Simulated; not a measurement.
input.yaml

```yaml
crystal:
  lattice:
    - [2.9749164493, 0.0, 0.0]
    - [0.0, 2.9749164493, 0.0]
    - [0.0, 0.0, 2.9749164493]
  atoms:
    - { symbol: Sc, position: [0.0, 0.0, 0.0], spin: 0.602 }
hamiltonian:
  xc: pbe
  pseudopotentials:
    kind: paw
    paw:
      Sc: "pseudopotentials/Sc.paw"
basis:
  ecutwfc: 420
  fft_grid_basis: typed
kpoints:
  mp_grid: { grid: [17, 17, 17], shift: [0, 0, 0] }
magnetization:
  spin_polarized: true
scf:
  occupations: { method: fermi_dirac, width: 0.05 }
output:
  write_density: true
  write_potential: true
  elf: true
  volumetric_format: npy
```

Terminal output

```
Engine: dft, x86_64-unknown-linux-gnu
Pseudopotentials: kind: paw
Pseudopotential: Sc, paw, valence charge 11, recommended cutoff 420 eV (normal) 
Functional definition: PBE
  parameter kappa = 0.804
  parameter beta = 0.06672455060314922
  exchange = pbe_x(kappa = kappa, mu = beta*pi^2/3)
  correlation = pbe_c(beta = beta)
Crystal: 1 atoms, lattice volume = 26.328 Å³
Basis set: ecut = 420 eV, 485 PW (Γ)
Bands: 10, of which v1, the nominal top of the filled ones, is band 6 counted from 1 (5 counted from 0)
Symmetry: 48 space group operations
Space group: Pm-3m (ITA 221), of the structure as read, at distance tolerance 3.0e-5 Å
Magnetic group: BNS 221.92 (UNI 1594), of the structure as read, at distance tolerance 3.0e-5 Å
k-points: 165 of 4913
Non-local potential: Sc, projectors of the file, l = 0: 3, l = 1: 2, l = 2: 3, l = 3: 1
PAW form: soft (Blöchl's): semilocal exchange-correlation on the pseudo side does not see the compensation charge
PAW one-centre angular grid: Sc, 590 points (default); XC on 64 Gauss nodes
Initial density: superposition of atomic densities (chi_scale 0.1, normalization cell)
Starting moments: Σ|m| = 0.602 μB on 1 of 1 site
Initial wavefunctions: pseudopotential atomic-orbital guess
Functional: x = pbe(κ = 0.804, μ = 0.2195149727645171), c = pbe(β = 0.06672455060314922)
iter 1 solved again at ethr=9.96e-4 eV; its pass at ethr=3.10e-3 eV (dr2=1.10e-1 eV) is discarded
SCF iter   1: F=—  HF=-2135.047369 eV  |F-HF|=—  |Δ(HF+E_count)|=         —  Δρ=1.89e-2 (↑1.89e-2 ↓7.86e-3)  dr2=1.10e-1  dr2_m=3.61e-2  M=0.385 μB ∫|m|=0.385 μB  β_m=0.30  ethr=9.96e-4  ⟨swp⟩=1.0  Hψ=23172  notcnv=0
Mixer restart at iter 1: flushing history
SCF iter   2: F=—  HF=-2135.029539 eV  |F-HF|=—  |Δ(HF+E_count)|=   1.78e-2  Δρ=1.13e-2 (↑1.13e-2 ↓5.59e-3)  dr2=5.00e-2  dr2_m=1.29e-2  M=0.442 μB ∫|m|=0.442 μB  β_m=0.54  ethr=9.96e-4  ⟨swp⟩=2.0  Hψ=4547  notcnv=0
SCF iter   3: F=—  HF=-2135.064835 eV  |F-HF|=—  |Δ(HF+E_count)|=   3.53e-2  Δρ=5.78e-3 (↑5.78e-3 ↓3.96e-3)  dr2=1.93e-3  dr2_m=5.22e-3  M=0.626 μB ∫|m|=0.626 μB  β_m=0.77  ethr=4.54e-4  ⟨swp⟩=2.3  Hψ=5521  notcnv=0
SCF iter   4: F=—  HF=-2135.086946 eV  |F-HF|=—  |Δ(HF+E_count)|=   2.21e-2  Δρ=4.88e-3 (↑4.88e-3 ↓2.97e-3)  dr2=2.08e-3  dr2_m=3.49e-3  M=0.769 μB ∫|m|=0.769 μB  β_m=0.89  ethr=1.75e-5  ⟨swp⟩=2.0  Hψ=6723  notcnv=0
SCF iter   5: F=—  HF=-2135.093823 eV  |F-HF|=—  |Δ(HF+E_count)|=   6.88e-3  Δρ=2.15e-3 (↑2.15e-3 ↓1.38e-3)  dr2=3.14e-4  dr2_m=7.32e-4  M=0.843 μB ∫|m|=0.843 μB  β_m=0.85  ethr=1.75e-5  ⟨swp⟩=2.0  Hψ=6651  notcnv=0
SCF iter   6: F=—  HF=-2135.093626 eV  |F-HF|=—  |Δ(HF+E_count)|=   1.97e-4  Δρ=1.97e-4 (↑1.97e-4 ↓1.35e-4)  dr2=1.90e-5  dr2_m=2.94e-6  M=0.834 μB ∫|m|=0.834 μB  β_m=0.74  ethr=2.86e-6  ⟨swp⟩=2.4  Hψ=5128  notcnv=0
SCF iter   7: F=—  HF=-2135.093630 eV  |F-HF|=—  |Δ(HF+E_count)|=   3.94e-6  Δρ=7.53e-5 (↑6.43e-5 ↓7.53e-5)  dr2=6.17e-7  dr2_m=1.04e-6  M=0.836 μB ∫|m|=0.836 μB  β_m=0.87  ethr=1.72e-7  ⟨swp⟩=2.9  Hψ=5048  notcnv=0
SCF iter   8: F=—  HF=-2135.093633 eV  |F-HF|=—  |Δ(HF+E_count)|=   2.82e-6  Δρ=9.94e-6 (↑9.55e-6 ↓9.94e-6)  dr2=6.27e-8  dr2_m=1.14e-8  M=0.837 μB ∫|m|=0.837 μB  β_m=0.94  ethr=5.61e-9  ⟨swp⟩=2.0  Hψ=4914  notcnv=0
SCF iter   9: F=—  HF=-2135.093633 eV  |F-HF|=—  |Δ(HF+E_count)|=   8.62e-8  Δρ=2.65e-6 (↑2.65e-6 ↓1.28e-6)  dr2=1.03e-9  dr2_m=8.58e-10  M=0.837 μB ∫|m|=0.837 μB  β_m=0.97  ethr=5.70e-10  ⟨swp⟩=2.5  Hψ=5172  notcnv=0
SCF iter  10: F=-2135.093633 eV  HF=-2135.093633 eV  |F-HF|=9.55e-12  |Δ(HF+E_count)|=  6.28e-11  Δρ=2.22e-7 (↑2.22e-7 ↓1.54e-7)  dr2=4.89e-12  dr2_m=8.13e-12  M=0.837 μB ∫|m|=0.837 μB  ethr=9.38e-12  ⟨swp⟩=1.0  Hψ=9548  notcnv=0
SCF 1 converged in 10 iterations: F = -2135.093633 eV  dr2 = 4.89e-12
SCF converged after 10 iterations
Magnetization: 0.8367 μB (5.9184 up, 5.0816 down)
Absolute magnetization: 0.8371 μB (∫|ρ↑−ρ↓|)
Spin contamination: 0.0015 ħ² per cell (⟨S²⟩ above its minimum at these occupations)
Per-site moments (μB) at R_I (Å): [(0.596451949555277, 1.22715303533625)]
Free energy (F): -2135.093633 eV
Harris-Foulkes:  -2135.093633 eV  (|F-HF|=9.55e-12)
Internal energy: -2135.081906 eV  (E = F + TS)
E sigma→0 (E₀):  -2135.087769 eV
Entropy (-TS):   -0.011728 eV (-11.728 meV/atom)
Fermi energy:    8.594436 eV
--- Per-component energies (eV) ---
  E_band       = -177.364902
  E_kinetic    = 261.055212
  E_local      = -902.810528  (includes V_loc(G=0)·N_el)
  E_nonlocal   = 85.167913
  E_hartree    = 312.543397
  E_xc         = -103.868908
  E_vxc        = -128.541211  (∫ρ·V_xc dr)
  E_paw        = -956.290976  (= ΣΔE_a)
  E_vpaw       = -117.323020  (= ΣTr[D̂ρ^β])
  E_aug_tail   = 0.000011  (compensation charges beyond the density's cutoff)
  E_ewald      = -830.878026
  E_smearing   = -0.011728  (= −TS)
  E_closure    = 0.000000  (closes the sum)
  Σ components = -2135.093633   (vs F -2135.093633, Δ=0.00e0)
--- Band table (eV; the first three rows and the last of 330) ---
  k-point 0 ↑: bands = ["-41.2169", "-19.5981", "-19.5981", "-19.5981", "3.4185", "7.7453", "7.7453", "12.2792", "12.2792", "12.2792"]
  k-point 1 ↑: bands = ["-41.2149", "-19.6161", "-19.5966", "-19.5966", "3.4884", "7.7632", "7.7892", "12.2138", "12.2138", "12.2838"]
  k-point 2 ↑: bands = ["-41.2089", "-19.6675", "-19.5923", "-19.5923", "3.6941", "7.8151", "7.9134", "12.0338", "12.0338", "12.2969"]
  k-point 164 ↓: bands = ["-40.5755", "-19.4803", "-19.4797", "-19.4797", "8.3940", "8.4493", "8.4493", "13.6850", "13.6850", "15.9743"]
```

Cost: a run of the calculation behind this took 3.3 s of wall time on 2 threads of Arm Neoverse V2, with a peak memory of 0.38 GiB. Command: `dft run input.yaml --threads 2 --pin off --max-ram 6144MiB --backend cpu --events-out ev --progress --plain --runs-dir out`. The host was shared with other jobs. The program was a development build.
